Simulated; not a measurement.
## 6 guesses for HfSc₂N₂ and where they end

All numbers below come from DFT PBE, scalar-relativistic, plane waves, PAW. Settings: cutoff 420 eV, Γ-centred meshes spaced at most about 0.3 Å⁻¹, and about 0.25 Å⁻¹ or finer for metals (2π included), Gaussian smearing. No spin polarisation in the final relaxations.

Each guess was relaxed in cell and atoms at zero pressure, within the symmetry of its start. Temperature and zero-point effects are left out. Coordination counts N atoms around Hf and Sc (those within 1.25 times the shortest such distance or 1.15 times the sum of covalent radii; a plus sign parts nearer from farther groups; the shortest distance is added where it is long for a bond).

| guess | made from | start group | V start (Å³/atom) | end group | V end (Å³/atom) | coordination at the end | gap on mesh (eV) | E over the lowest end (meV/atom) |
| --- | --- | --- | --- | --- | --- | --- | --- | --- |
| 1 | random cell | P6/mmm | 17.2 | P6/mmm | 26.8 | Hf 2, Sc 6+6 from 3.7 Å | 0 | 1223 |
| 2 | PrCo2Si2 type | I4/mmm | 14.8 | I4/mmm | 15.0 | Hf 8 from 3.1 Å, Sc 4 | 0 | 149 |
| 3 | random cell | P4/mmm | 15.1 | P4/mmm | 31.6 | Hf 2, Sc 4+4 from 3.4 Å | 0 | 1498 |
| 4 | PrNi2Sn2 type | I4/mmm | 14.5 | ? | ? | ? | ? | ? |
| 5 | random cell | I4/mmm | 18.7 | I4/mmm | 15.7 | Hf 2, Sc 4+4 | 0 | 843 |
| 6 | Tm2SO2 type | P-3m1 | 13.4 | P-3m1 | 16.3 | Hf 6 from 3.2 Å, Sc 3+1 | 0 | 0 |

Guess 4 as it starts:

```
CELL_PARAMETERS angstrom
-1.99155 1.99155 4.55506
1.99155 -1.99155 4.55506
1.99155 1.99155 -4.55506
ATOMIC_POSITIONS crystal
Hf 0.00000 0.00000 0.00000
Sc 0.75000 0.25000 0.50000
Sc 0.25000 0.75000 0.50000
N 0.37500 0.37500 0.00000
N 0.62500 0.62500 0.00000
```

Task: Fill in the missing row: what does this guess relax into, and where does it rank?

Result: It ends in the ThCr2Si2 type, space group I4/mmm (No. 139), with a = 3.564 Å, c = 10.652 Å, 13.5 Å³/atom and no gap. It lies 0.56 eV/atom over the lowest end, above guess 2 and below guess 5. Counting N atoms around Hf and Sc, this end has Hf 8, Sc 4 and the lowest (guess 6) has Hf 6 from 3.2 Å, Sc 3+1.

```xyz
5
Lattice="-1.7821 1.7821 5.3259 1.7821 -1.7821 5.3259 1.7821 1.7821 -5.3259" Properties=species:S:1:pos:R:3 pbc="T T T"
Hf    0.0000    0.0000    0.0000
Sc    0.0000    1.7821    2.6630
Sc    1.7821    0.0000    2.6630
N     0.0000    0.0000    4.0175
N     0.0000    0.0000    6.6343
```

Energies over the elements count from the elements' standard structures at the same level (N₂ as a molecule), with no fitted energy shifts.

Task: Is the lowest end bound against the elements?

Result: Yes: its formation energy is −0.72 eV/atom. Whether it is stable depends on the other phases of the system, which aren't compared here.

These runs have no spin–orbit coupling, which can matter for Hf. A magnetic state wasn't ruled out in cells without spin, among them I4/mmm at 15.0 Å³/atom. Cells relaxed within their symmetry can be saddle points. A lower structure may well exist outside this small set. Some candidate types were left out of the draw beforehand, so a known form may be missing.

Time and hardware: 6 of the runs behind this (PBE cell relaxation; inputs of 5 atoms) took 63 s to 4.2 min of wall time each (median 1.8 min), on one thread of Arm Neoverse V2. Launch command: `dft run input.yaml --threads 1 --pin off --max-ram 2560MiB --backend cpu --events-out ev --progress --plain --runs-dir out`. The hosts were shared with other jobs. The program was a development build.
